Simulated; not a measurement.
An input:

```yaml
crystal:
  lattice:
    - [4.7518084129, 0.0, 0.0]
    - [-2.3759042065, 4.1151867995, 0.0]
    - [0.0, 0.0, 2.7654405761]
  atoms:
    - { symbol: As, position: [1.0, 1.0, 0.0] }
    - { symbol: As, position: [0.3333333333, 0.6666666667, 0.5] }
    - { symbol: As, position: [0.6666666667, 0.3333333333, 0.5] }
hamiltonian:
  xc: lda
  pseudopotentials:
    kind: paw
    paw:
      As: "pseudopotentials/As.paw"
basis:
  ecutwfc: 420
  fft_grid_basis: typed
kpoints:
  mp_grid: { grid: [10, 10, 15], shift: [0, 0, 0] }
magnetization:
  spin_polarized: false
scf:
  occupations: { method: fermi_dirac, width: 0.1 }
output:
  write_density: true
  write_potential: true
  elf: true
  volumetric_format: npy
```

Terminal output

```
Warning: the record states the generating functional pbe (its physics header spells it `PBE`), which answers neither for hamiltonian.xc's functional nor for the lda family's — results may be inconsistent (PPs are generated against a specific XC)
Engine: dft, x86_64-unknown-linux-gnu
Pseudopotentials: kind: paw
Pseudopotential: As, paw, valence charge 15, recommended cutoff 420 eV (normal) 
Functional definition: SPW92
  exchange = slater_x
  correlation = pw_c
Crystal: 3 atoms, lattice volume = 54.077 Å³
Basis set: ecut = 420 eV, 1035 PW (Γ)
Bands: 27, of which v1, the nominal top of the filled ones, is band 23 counted from 1 (22 counted from 0)
Symmetry: 24 space group operations
Space group: P6/mmm (ITA 191), of the structure as read, at distance tolerance 3.8e-5 Å
k-points: 112 of 1500
Non-local potential: As, projectors of the file, l = 0: 2, l = 1: 2, l = 2: 3, l = 3: 1
PAW form: soft (Blöchl's): semilocal exchange-correlation on the pseudo side does not see the compensation charge
PAW frozen core: As, regenerated for the run's functional, and the local potential with it (the file was generated under x = pbe(κ = 0.804, μ = 0.2195149727645171), c = pbe(β = 0.06672455060314922))
PAW one-centre angular grid: As, 590 points (default); XC on 64 Gauss nodes
Initial density: superposition of atomic densities (neutral atoms: chi_scale 0, normalization atom), corrected by the library's trained network
Initial wavefunctions: pseudopotential atomic-orbital guess
Functional: x = slater, c = lda
SCF iter   1: F=—  HF=-14319.849634 eV  |F-HF|=—  |Δ(HF+E_count)|=         —  Δρ=5.52e-3  dr2=1.13e-2  ethr=1.77e-3  ⟨swp⟩=5.2  Hψ=11552  notcnv=0
SCF iter   2: F=—  HF=-14319.845885 eV  |F-HF|=—  |Δ(HF+E_count)|=   3.75e-3  Δρ=3.31e-3  dr2=4.75e-3  ethr=2.50e-5  ⟨swp⟩=1.2  Hψ=4287  notcnv=0
SCF iter   3: F=—  HF=-14319.844121 eV  |F-HF|=—  |Δ(HF+E_count)|=   1.76e-3  Δρ=6.24e-4  dr2=2.60e-4  ethr=1.06e-5  ⟨swp⟩=2.0  Hψ=3874  notcnv=0
SCF iter   4: F=—  HF=-14319.843887 eV  |F-HF|=—  |Δ(HF+E_count)|=   2.35e-4  Δρ=2.82e-4  dr2=2.81e-5  ethr=5.78e-7  ⟨swp⟩=2.0  Hψ=5540  notcnv=0
SCF iter   5: F=—  HF=-14319.843869 eV  |F-HF|=—  |Δ(HF+E_count)|=   1.73e-5  Δρ=4.70e-5  dr2=8.94e-7  ethr=6.23e-8  ⟨swp⟩=2.0  Hψ=5527  notcnv=0
SCF iter   6: F=—  HF=-14319.843869 eV  |F-HF|=—  |Δ(HF+E_count)|=   4.51e-7  Δρ=1.79e-5  dr2=1.23e-7  ethr=2.22e-10  ⟨swp⟩=4.6  Hψ=10711  notcnv=0
SCF iter   7: F=-14319.843869 eV  HF=-14319.843869 eV  |F-HF|=1.84e-9  |Δ(HF+E_count)|=   2.66e-9  Δρ=5.57e-6  dr2=1.56e-8  ethr=2.22e-10  ⟨swp⟩=3.0  Hψ=6716  notcnv=0
SCF 1 converged in 7 iterations: F = -14319.843869 eV  dr2 = 1.56e-8
SCF converged after 7 iterations
Free energy (F): -14319.843869 eV
Harris-Foulkes:  -14319.843869 eV  (|F-HF|=1.84e-9)
Internal energy: -14319.793104 eV  (E = F + TS)
E sigma→0 (E₀):  -14319.818486 eV
Entropy (-TS):   -0.050765 eV (-16.922 meV/atom)
Fermi energy:    13.070754 eV
--- Per-component energies (eV) ---
  E_band       = -593.289786
  E_kinetic    = 310.967118
  E_local      = -4244.654953  (includes V_loc(G=0)·N_el)
  E_nonlocal   = -1997.069586
  E_hartree    = 2446.422402
  E_xc         = -238.914837
  E_vxc        = -241.101221  (∫ρ·V_xc dr)
  E_paw        = -5257.872085  (= ΣΔE_a)
  E_vpaw       = 685.723421  (= ΣTr[D̂ρ^β])
  E_aug_tail   = 0.000023  (compensation charges beyond the density's cutoff)
  E_ewald      = -5344.896877
  E_core_change = 6.225690  (= ΣΔE_core)
  E_smearing   = -0.050765  (= −TS)
  E_closure    = 0.000000  (closes the sum)
  Σ components = -14319.843869   (vs F -14319.843869, Δ=0.00e0)
--- Band table (eV; the first three rows and the last of 112) ---
  k-point 0: bands = ["-23.2411", "-23.2083", "-23.2074", "-23.2074", "-23.1802", "-23.1802", "-23.1799", "-23.1799", "-23.1656", "-23.1656", "-23.1170", "-23.0648", "-23.0648", "-23.0608", "-23.0608", "-2.5121", "3.2077", "3.3847", "8.1666", "8.1666", "8.4554", "8.4554", "15.7327", "19.0474", "19.0474", "20.0503", "20.0741"]
  k-point 1: bands = ["-23.2378", "-23.2073", "-23.2073", "-23.2050", "-23.1815", "-23.1815", "-23.1800", "-23.1800", "-23.1665", "-23.1665", "-23.1137", "-23.0645", "-23.0645", "-23.0617", "-23.0617", "-2.4295", "3.2713", "3.4626", "8.2406", "8.2406", "8.5405", "8.5405", "14.7400", "18.9999", "18.9999", "19.3605", "19.3801"]
  k-point 2: bands = ["-23.2287", "-23.2070", "-23.2070", "-23.1956", "-23.1850", "-23.1850", "-23.1801", "-23.1801", "-23.1691", "-23.1691", "-23.1043", "-23.0644", "-23.0644", "-23.0639", "-23.0639", "-2.1823", "3.4549", "3.6951", "8.4594", "8.4594", "8.7953", "8.7953", "12.9144", "17.8253", "17.8368", "18.8031", "18.8031"]
  k-point 111: bands = ["-23.2235", "-23.2084", "-23.2018", "-23.1977", "-23.1955", "-23.1952", "-23.1843", "-23.1587", "-23.1452", "-23.1420", "-23.0838", "-23.0836", "-23.0621", "-23.0617", "-23.0405", "2.8987", "3.4610", "3.6867", "6.7639", "7.3408", "7.8037", "12.2886", "13.0258", "14.1400", "14.1965", "14.9283", "18.5602"]
```

Run time: the run behind this (3 atoms in its input) took 4.9 s on 2 threads of Intel Xeon Platinum 8488C (Sapphire Rapids). The host was shared with other jobs. The program was a development build.
